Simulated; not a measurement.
# 43Ca NMR of the central transition in CaGeO3

Cell: a COD entry, its atoms then relaxed with PBE in this cell.

Space group Pnma (No. 62); a = 5.2688, b = 7.4452, c = 5.2607 Å.

| site | Wyckoff | site symmetry | x | y | z |
| --- | --- | --- | --- | --- | --- |
| Ca | 4c | .m. | 0.0392 | 0.2500 | 0.9922 |
| Ge | 4b | -1 | 0.5000 | 0.0000 | 0.0000 |
| O9 | 4c | .m. | 0.4864 | 0.2500 | 0.0742 |
| O13 | 8d | 1 | 0.2892 | 0.0385 | 0.7097 |

One atom of each set is listed.

Level of theory: DFT, r2SCAN, plane waves and PAW, scalar-relativistic, 500 eV cutoff, Γ-centred 4×3×4 k-points, Fermi–Dirac smearing 0.02 eV.

43Ca has I = 7/2 and Q = -40.80 mb (Pyykkö 2018); at 9.4 T its Larmor frequency is ν₀ = 27.0 MHz. Only the quadrupole interaction is simulated: positions count from each site's isotropic chemical shift, and J coupling is left out, as are shift anisotropy and dipolar coupling, which fast spinning averages.

Simulated pattern of one Ca site (fast magic-angle spinning, Gaussian broadening 0.05 kHz):

```json
{"offset (kHz)": "-1.651", "height": "0"}
{"offset (kHz)": "-1.576", "height": "4"}
{"offset (kHz)": "-1.502", "height": "8"}
{"offset (kHz)": "-1.427", "height": "9"}
{"offset (kHz)": "-1.352", "height": "17"}
{"offset (kHz)": "-1.278", "height": "23"}
{"offset (kHz)": "-1.203", "height": "25"}
{"offset (kHz)": "-1.129", "height": "27"}
{"offset (kHz)": "-1.054", "height": "30"}
{"offset (kHz)": "-0.979", "height": "34"}
{"offset (kHz)": "-0.905", "height": "48"}
{"offset (kHz)": "-0.830", "height": "100"}
{"offset (kHz)": "-0.756", "height": "79"}
{"offset (kHz)": "-0.681", "height": "75"}
{"offset (kHz)": "-0.607", "height": "89"}
{"offset (kHz)": "-0.532", "height": "72"}
{"offset (kHz)": "-0.457", "height": "56"}
{"offset (kHz)": "-0.383", "height": "49"}
{"offset (kHz)": "-0.308", "height": "43"}
{"offset (kHz)": "-0.234", "height": "40"}
{"offset (kHz)": "-0.159", "height": "36"}
{"offset (kHz)": "-0.085", "height": "34"}
{"offset (kHz)": "-0.010", "height": "12"}
{"offset (kHz)": "0.065", "height": "0"}
```

Task: Which |C_Q| and η does the pattern imply?

Result: The pattern spans 1.56 kHz before broadening and its centre of gravity is at -0.676 kHz, which fixes P_Q; the places of the horns and steps fix η. That gives P_Q = 2.67 MHz, |C_Q| = 2.49 MHz and η = 0.68. The sign of C_Q can't be read from the pattern.

The run behind this (20 atoms in its input) took 61 s of wall time on one thread of Arm Neoverse V2, with a peak memory of 1 GiB. Command: `dft run input.yaml --threads 1 --pin off --max-ram 3072MiB --backend cpu --events-out ev --progress --plain --runs-dir out`. The host was shared, so the time is rough. The program was a development build.
